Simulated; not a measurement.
Recipe of this trial structure of HgF₂: sheets of the CuF2 type stacked in turn (P6_3/mmc, No. 194) (elements of the layers in order: HgF2 (CuF2 type), HgF2 (CuF2 type)). A sheet's type names the database crystal that the layer was cut from.

```
CELL_PARAMETERS angstrom
2.85059 0.00000 0.00000
-1.42529 2.46868 0.00000
0.00000 0.00000 12.34567
ATOMIC_POSITIONS crystal
Hg 0.33333 0.66667 0.75000
Hg 0.66667 0.33333 0.25000
F 0.33333 0.66667 0.60206
F 0.33333 0.66667 0.89794
F 0.66667 0.33333 0.39794
F 0.66667 0.33333 0.10206
```

Level of theory: DFT PBE+D3(BJ), scalar-relativistic, plane waves, PAW. Cutoff 420 eV, Gaussian smearing, Γ-centred meshes. Cell and atoms relax first on a coarse mesh and then on a converged one. In between, the cell is made exact in the group found at 0.06 Å. The steps can't lower the symmetry of their start. No spin polarisation.

A guess keeps its type if space group and coordination stay and the shape of the cell changes little (axis ratios within about 15 %, angles within 6°); the volume may change.

Problem. Does this structure survive the relaxation?

Solution. It doesn't keep its type. The symmetry stays P6_3/mmc (No. 194). The volume per atom grows by 37.8 %, from 14.5 to 20.0 Å³. The shortest distance goes from 1.83 Å (Hg–F) to 1.99 Å (Hg–F). The ratio c/a of the conventional cell changes by a factor of 0.33. Counting neighbours within 15 % of an atom's shortest distance, the start has F 1, Hg 2 and the end F 1, Hg 2. In detail, at the end around Hg lie 2 F at 1.99 Å; around F lies 1 Hg at 1.99 Å.

```
Hg F
1.0
     4.60628    0.00000    0.00000
    -2.30314    3.98916    0.00000
     0.00000    0.00000    6.51620
Hg F
2 4
Direct
  0.33333 0.66667 0.75000
  0.66667 0.33333 0.25000
  0.33333 0.66667 0.44452
  0.33333 0.66667 0.05548
  0.66667 0.33333 0.55548
  0.66667 0.33333 0.94452
```

Energies over the elements count from the elements' standard structures at the same level (F₂ as a molecule), with no fitted energy shifts. The references include crystalline Hg.

Problem. At what energy does it end?

Solution. −1.293 eV/atom. It lies below the elements, which doesn't yet make it stable against other compounds or structures.

The last run used a 6×6×4 mesh (in the run's order of axes) for its 6-atom cell and Gaussian smearing of 0.02 eV. Spin–orbit coupling, which can matter for Hg, is left out. A structure relaxed within its symmetry needn't be a true minimum.

Wall-clock times with 6 atoms in the input, where recorded: PBE+D3(BJ) single point, 5.3 s; PBE+D3(BJ) cell relaxation (3 runs), 21 s to 6.9 min each. They ran on one thread of Intel Xeon at 2.5 GHz (Skylake/Cascade Lake). Launch command: `dft run input.yaml --threads 1 --pin off --max-ram 2560MiB --backend cpu --events-out ev --progress --plain --runs-dir out`. The times give a sense of scale, and aren't a controlled comparison. The hosts were shared, so the times are rough. The program was a development build.
